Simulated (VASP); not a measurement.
# AlGa3As4 (P-43m) in VASP: a series of runs

Runs on AlGa3As4. Level: PBEsol. Tasks: relaxation of cell and atoms.

Everything below comes from runs of VASP 6.6.1. Logs are shortened: lines on timing, memory, paths and dates and some standing lists are left out, and cuts for length are marked.

## 1. Starting point

The structure is cubic, space group P-43m (No. 215). The conventional cell has a = 5.655 Å, b = 5.655 Å, c = 5.655 Å, α = 90.00°, β = 90.00°, γ = 90.00°. Al (site symmetry -43m) is surrounded by 4 As at 2.45 Å. Ga (site symmetry -42m) has 4 As at 2.45 Å as nearest neighbours. As (site symmetry 3m) is surrounded by 1 Al at 2.45 Å and 3 Ga at 2.45 Å.

The cell was built by a generator and needn't be a form met in nature.

## 2. Relaxation of cell and atoms, PBEsol

The input, INCAR:

```
PREC = Accurate
ENCUT = 600
EDIFF = 1E-6
ISMEAR = 0
SIGMA = 0.03
LREAL = F
LASPH = T
NELM = 80
ALGO = Normal
ISIF = 3
LWAVE = F
LCHARG = F
GGA = PS
IBRION = 2
NSW = 90
EDIFFG = -0.01
KPAR = 2
```

The input, KPOINTS:

```
regular mesh
0
Gamma
  6 6 6
```

The input, POSCAR:

```
AlGa3As4
1.0
    5.6554750000      0.0000000000      0.0000000000
    0.0000000000     -5.6554750000      0.0000000000
    0.0000000000      0.0000000000     -5.6554750000
Al Ga As
1 3 4
Direct
    0.0000000000      0.5000000000      0.5000000000
    0.5000000000      0.0000000000      0.5000000000
    0.5000000000      0.5000000000      0.0000000000
    0.0000000000      0.0000000000      0.0000000000
    0.2500000000      0.2500000000      0.2500000000
    0.7500000000      0.7500000000      0.2500000000
    0.7500000000      0.2500000000      0.7500000000
    0.2500000000      0.7500000000      0.7500000000
```

Potentials or basis: VASP PAW PBE potentials, release 64 (Al, Ga_d, As).

Command:

```
cat potpaw_PBE.64/Al/POTCAR potpaw_PBE.64/Ga_d/POTCAR potpaw_PBE.64/As/POTCAR > POTCAR
mpirun -np 2 vasp_std > vasp.out
```

OUTCAR:

```text
PREC = Accurate
   ENCUT = 600
   EDIFF = 1E-6
   ISMEAR = 0
   LREAL = F
   LASPH = T
   NELM = 80
   ISIF = 3
   GGA = PS
   IBRION = 2
   NSW = 90
   EDIFFG = -0.01

 ion  position               nearest neighbor table
   1  0.000  0.500  0.500-   5 2.45   6 2.45   7 2.45   8 2.45
   2  0.500  0.000  0.500-   5 2.45   6 2.45   7 2.45   8 2.45
   3  0.500  0.500  0.000-   5 2.45   6 2.45   7 2.45   8 2.45
   4  0.000  0.000  0.000-   5 2.45   6 2.45   7 2.45   8 2.45
   5  0.250  0.250  0.250-   1 2.45   2 2.45   3 2.45   4 2.45
   6  0.750  0.750  0.250-   1 2.45   2 2.45   3 2.45   4 2.45
   7  0.750  0.250  0.750-   1 2.45   2 2.45   3 2.45   4 2.45
   8  0.250  0.750  0.750-   1 2.45   2 2.45   3 2.45   4 2.45

  LATTYP: Found a simple cubic cell.
 ALAT       =     5.6554750000

  Lattice vectors:

 A1 = (   5.6554750000,   0.0000000000,   0.0000000000)
 A2 = (   0.0000000000,  -5.6554750000,   0.0000000000)
 A3 = (   0.0000000000,   0.0000000000,  -5.6554750000)

Analysis of symmetry for initial positions (statically):
=====================================================================
 Subroutine PRICEL returns:
 Original cell was already a primitive cell.

 Routine SETGRP: Setting up the symmetry group for a
 simple cubic supercell.

 Subroutine GETGRP returns: Found 24 space group operations
 (whereof  8 operations were pure point group operations)
 out of a pool of 48 trial point group operations.

The static configuration has the point symmetry D_2d.
 The point group associated with its full space group is T_d .

Analysis of symmetry for dynamics (positions and initial velocities):
=====================================================================
 Subroutine PRICEL returns:
 Original cell was already a primitive cell.

 Routine SETGRP: Setting up the symmetry group for a
 simple cubic supercell.

 Subroutine GETGRP returns: Found 24 space group operations
 (whereof  8 operations were pure point group operations)
 out of a pool of 48 trial point group operations.

The dynamic configuration has the point symmetry D_2d.
 The point group associated with its full space group is T_d .

 Subroutine INISYM returns: Found 24 space group operations
 (whereof  8 operations are pure point group operations),
 and found     1 'primitive' translations

----------------------------------------------------------------------------------------

                                     Primitive cell

  volume of cell :     180.8870

  direct lattice vectors                    reciprocal lattice vectors
     5.655475000  0.000000000  0.000000000     0.176819807  0.000000000  0.000000000
     0.000000000 -5.655475000  0.000000000     0.000000000 -0.176819807  0.000000000
     0.000000000  0.000000000 -5.655475000     0.000000000  0.000000000 -0.176819807

  length of vectors
     5.655475000  5.655475000  5.655475000     0.176819807  0.176819807  0.176819807

  position of ions in fractional coordinates (direct lattice)
     0.000000000  0.500000000  0.500000000
     0.500000000  0.000000000  0.500000000
     0.500000000  0.500000000  0.000000000
     0.000000000  0.000000000  0.000000000
     0.250000000  0.250000000  0.250000000
     0.750000000  0.750000000  0.250000000
     0.750000000  0.250000000  0.750000000
     0.250000000  0.750000000  0.750000000

  ion indices of the primitive-cell ions
   primitive index   ion index
                 1           1
                 2           2
                 3           3
                 4           4
                 5           5
                 6           6
                 7           7
                 8           8

----------------------------------------------------------------------------------------

 KPOINTS: regular mesh

Automatic generation of k-mesh.
 Grid dimensions read from file:
 generate k-points for:    6    6    6

 Generating k-lattice:

  Cartesian coordinates                     Fractional coordinates (reciprocal lattice)
     0.029469968  0.000000000  0.000000000     0.166666667  0.000000000  0.000000000
     0.000000000 -0.029469968  0.000000000     0.000000000  0.166666667  0.000000000
     0.000000000  0.000000000 -0.029469968     0.000000000  0.000000000  0.166666667

  Length of vectors
     0.029469968  0.029469968  0.029469968

  Shift w.r.t. Gamma in fractional coordinates (k-lattice)
     0.000000000  0.000000000  0.000000000

 Subroutine IBZKPT returns following result:
 ===========================================

 Found     20 irreducible k-points:

 Following reciprocal coordinates:
            Coordinates               Weight
  0.000000  0.000000  0.000000      1.000000
  0.166667  0.000000  0.000000      6.000000
  0.333333  0.000000  0.000000      6.000000
  0.500000  0.000000  0.000000      3.000000
  0.166667  0.166667  0.000000     12.000000
  0.333333  0.166667  0.000000     24.000000
[... 12 lines left out ...]
  0.500000  0.500000  0.333333      6.000000
  0.500000  0.500000  0.500000      1.000000
   k-points           NKPTS =     20   k-points in BZ     NKDIM =     20   number of bands    NBANDS=     37
   number of dos      NEDOS =    301   number of ions     NIONS =      8
   total plane-waves  NPLWV = 110592
   dimension x,y,z NGX =    48 NGY =   48 NGZ =   48
   dimension x,y,z NGXF=    96 NGYF=   96 NGZF=   96
   ions per type =               1   3   4
   NGX,Y,Z   is equivalent  to a cutoff of  14.11, 14.11, 14.11 a.u.
   NGXF,Y,Z  is equivalent  to a cutoff of  28.22, 28.22, 28.22 a.u.
 SYSTEM =  unknown system
   PREC   = accura    normal or accurate (medium, high low for compatibility)
   ISTART =      0    job   : 0-new  1-cont  2-samecut
   ICHARG =      2    charge: 1-file 2-atom 10-const
   ISPIN  =      1    spin polarized calculation?
   LNONCOLLINEAR =      F non collinear calculations
   LSORBIT =      F    spin-orbit coupling
   LASPH  =      T    aspherical Exc in radial PAW
   ENCUT  =  600.0 eV  44.10 Ry    6.64 a.u.  11.30 11.30 11.30*2*pi/ulx,y,z
   NELM   =     80;   NELMIN=  2; NELMDL= -5     # of ELM steps
   EDIFF  = 0.1E-05   stopping-criterion for ELM
   LREAL  =      F    real-space projection
   EDIFFG = -.1E-01   stopping-criterion for IOM
   NSW    =     90    number of steps for IOM
   IBRION =      2    ionic relax: 0-MD 1-quasi-New 2-CG
   NFREE  =      1    steps in history (QN), initial steepest desc. (CG)
   ISIF   =      3    stress and relaxation
   ISYM   =      2    0-nonsym 1-usesym 2-fastsym
   POTIM  = 0.5000    time-step for ionic-motion
   TEBEG  =    0.0;   TEEND  =   0.0 temperature during run
   PSTRESS=    0.0 pullay stress
   NELECT =      62.0000    total number of electrons
   NUPDOWN=      -1.0000    fix difference up-down
   EMIN   =  10.00;   EMAX   =-10.00  energy-range for DOS
   EFERMI =   0.00;   METHOD = LEGACY
   ISMEAR =     0;   SIGMA  =   0.03  broadening in eV -4-tet -1-fermi 0-gaus
   EFERMI_NEDOS =   21; number of points for ismear=-14 and -15
   IALGO  =     38    algorithm
   IMIX   =      4    mixing-type and parameters
     AMIX     =   0.40;   BMIX     =  1.00
     AMIX_MAG =   1.60;   BMIX_MAG =  1.00
  volume/ion in A,a.u.               =      22.61       152.59
  Fermi-wavevector in a.u.,A,eV,Ry     =   1.145697  2.165053 17.859290  1.312621
  Thomas-Fermi vector in A             =   2.282384
   LORBIT       =      0    0 simple, 1 ext, 2 COOP (PROOUT), +10 PAW based schemes
   GGA     = PS    functional components
   LHFCALC =     F    Hartree Fock is set to
   AEXX    =    0.0000 exact exchange contribution
   IVDW    =     0    specifies the selected vdW correction
   LEPSILON=     F    determine dielectric tensor
   LRPA    =     F    only Hartree local field effects (RPA)
 conjugate gradient relaxation of ions
 non-spin polarized calculation
 Gauss-broadening in eV      SIGMA  =   0.03
  energy-cutoff  :      600.00
  volume of cell :      180.89
 maximum number of plane-waves:      6088
 NGX is ok and might be reduce to    48
   NGX = 23   NGY = 23   NGZ = 23

--------------------------------------- Ionic step        1  -------------------------------------------

 number of electron      61.9999990 magnetization

 Free energy of the ion-electron system (eV)
  ---------------------------------------------------
  ext. energy  EPLUGINS =         0.00000000
  ---------------------------------------------------
  free energy    TOTEN  =       -37.31387624 eV

  energy without entropy =      -37.31387624  energy(sigma->0) =      -37.31387624

------------------------ aborting loop because EDIFF is reached ----------------------------------------

  FORCE on cell =-STRESS in cart. coord.  units (eV):
  Direction    XX          YY          ZZ          XY          YZ          ZX
  --------------------------------------------------------------------------------------
  -------------------------------------------------------------------------------------
  Total        0.5309267      0.5309267      0.5309267      0.0000000      0.0000000     -0.0000000
  in kB        4.7025984      4.7025984      4.7025984      0.0000000      0.0000000     -0.0000000
  external PRESSURE =       4.7025984 kB  Pullay stress =       0.0000000 kB
[... 69 lines left out ...]
  energy  without entropy=      -37.3155183546  energy(sigma->0) =      -37.31551835

--------------------------------------- Ionic step        3  -------------------------------------------

 number of electron      61.9999999 magnetization

 Free energy of the ion-electron system (eV)
  ---------------------------------------------------
  ext. energy  EPLUGINS =         0.00000000
  ---------------------------------------------------
  free energy    TOTEN  =       -37.31579992 eV

  energy without entropy =      -37.31579992  energy(sigma->0) =      -37.31579992

 E-fermi :   3.9153     XC(G=0):  -9.5987

 val. band max:        3.7244918495   @ k =   0.0000   0.0000   0.0000
 cond. band min:       4.4652014629   @ k =   0.0000   0.0000   0.0000
 fundamental gap:      0.7407096134
 Fermi energy:         3.9152630307

 k-point     1 :       0.0000    0.0000    0.0000
  band No.  band energies     occupation
      1     -11.0045      2.00000
      2     -11.0045      2.00000
      3     -11.0045      2.00000
      4     -10.9120      2.00000
      5     -10.9120      2.00000
      6     -10.9120      2.00000
[... 824 lines left out ...]
  FREE ENERGIE OF THE ION-ELECTRON SYSTEM (eV)
  ---------------------------------------------------
  free  energy   TOTEN  =       -37.3157999198 eV

  energy  without entropy=      -37.3157999198  energy(sigma->0) =      -37.31579992

 reached required accuracy - stopping structural energy minimisation
```

Run time: 3.2 min. Hardware: 2 MPI ranks of Intel Xeon Platinum 8259CL at 2.50GHz (Skylake/Cascade Lake), shared host; peak memory 0.43 GiB.

What came out:

```
Free energy                            : -37.3158 eV
Relaxed volume                         : 22.77 Å³/atom
Relaxed cell                           : a = 5.669 Å, b = 5.669 Å, c = 5.669 Å, α = 90.00°, β = 90.00°, γ = 90.00°
Space group after relaxing (to 0.05 Å) : P-43m (No. 215)
Energy gained by relaxing              : 0.2 meV/atom
Ionic steps                            : 3
Pressure after relaxing                : 0.0 GPa
Band gap on the k mesh                 : 0.74 eV, direct
```

The path:
```
step  energy change (eV)  largest force (eV/Å)  pressure (GPa)  volume (Å³)
   1              0.0000                0.0082            0.47       180.89
   2             -0.0016                0.0012           -0.19       182.63
   3             -0.0019                0.0033            0.01       182.16
```

Final structure:
```
Al Ga As
1.0
     5.66871    0.00000    0.00000
     0.00000   -5.66871    0.00000
     0.00000    0.00000   -5.66871
Al Ga As
1 3 4
Direct
  0.00000 0.50000 0.50000
  0.50000 0.00000 0.50000
  0.50000 0.50000 0.00000
  0.00000 0.00000 0.00000
  0.25003 0.24997 0.24997
  0.74997 0.75003 0.24997
  0.74997 0.24997 0.75003
  0.25003 0.75003 0.75003
```

Caveat: the PAW data sets were made with another functional, which shifts forces and pressure a little. A k mesh can miss the band edges.

## 3. Relaxation of cell and atoms, PBEsol

This run uses another cell than the first one, of 22.77 Å³/atom, 1.007 times its volume.

Changes to INCAR since step 2:

```diff
@@ -2,3 +2,3 @@
 ENCUT = 600
-EDIFF = 1E-6
+EDIFF = 1E-7
 ISMEAR = 0
@@ -15,3 +15,3 @@
 NSW = 90
-EDIFFG = -0.01
+EDIFFG = -0.005
 KPAR = 2
```

KPOINTS is that of step 2.

The input, POSCAR:

```
AlGa3As4                                
1.0
    5.6687120161      0.0000000000     -0.0000000000
   -0.0000000000     -5.6687120161      0.0000000000
   -0.0000000000     -0.0000000000     -5.6687120161
  Al              Ga              As            
     1     3     4
Direct
     0.0000000000000000    0.5000000000000000    0.5000000000000000
     0.5000000000000000    0.0000000000000000    0.5000000000000000
     0.5000000000000000    0.5000000000000000    0.0000000000000000
     0.0000000000000000    0.0000000000000000    0.0000000000000000
     0.2500293835507369    0.2499706164492631    0.2499706164492631
     0.7499706164492632    0.7500293835507368    0.2499706164492631
     0.7499706164492632    0.2499706164492631    0.7500293835507368
     0.2500293835507369    0.7500293835507368    0.7500293835507368
```

Potentials or basis: VASP PAW PBE potentials, release 64 (Al, Ga_d, As).

Command:

```
cat potpaw_PBE.64/Al/POTCAR potpaw_PBE.64/Ga_d/POTCAR potpaw_PBE.64/As/POTCAR > POTCAR
mpirun -np 2 vasp_std > vasp.out
```

It took 1.7 min on 2 MPI ranks of Intel Xeon Platinum 8259CL at 2.50GHz (Skylake/Cascade Lake), shared host; peak memory 0.42 GiB.

It converged, with:

```
Free energy             : -37.3159 eV
Pressure after relaxing : 0.0 GPa
Band gap on the k mesh  : 0.74 eV, direct
```

Final structure:
```xyz
8
Lattice="5.6687 0.0000 0.0000 0.0000 -5.6687 0.0000 0.0000 0.0000 -5.6687" Properties=species:S:1:pos:R:3 pbc="T T T"
Al    0.0000   -2.8344   -2.8344
Ga    2.8344    0.0000   -2.8344
Ga    2.8344   -2.8344    0.0000
Ga    0.0000    0.0000    0.0000
As    1.4173   -1.4170   -1.4170
As    4.2514   -4.2517   -1.4170
As    4.2514   -1.4170   -4.2517
As    1.4173   -4.2517   -4.2517
```

Levels at points of the mesh, in eV from the valence-band top:
```tsv
k point	band 29	band 30	band 31	band 32	band 33	band 34
(0.00, 0.00, 0.00)	0.00	0.00	0.00	0.74	1.38	1.38
(0.50, 0.00, 0.00)	-1.64	-1.53	-1.53	1.95	2.14	3.26
(0.50, 0.50, 0.00)	-1.13	-1.13	-1.08	2.65	2.77	2.77
(0.50, 0.50, 0.50)	-1.01	-1.01	-1.01	0.98	0.98	0.98
```

Caveat: the relaxation stopped at its first step, so nothing moved; the PAW data sets were made with another functional, which shifts forces and pressure a little. A k mesh can miss the band edges.
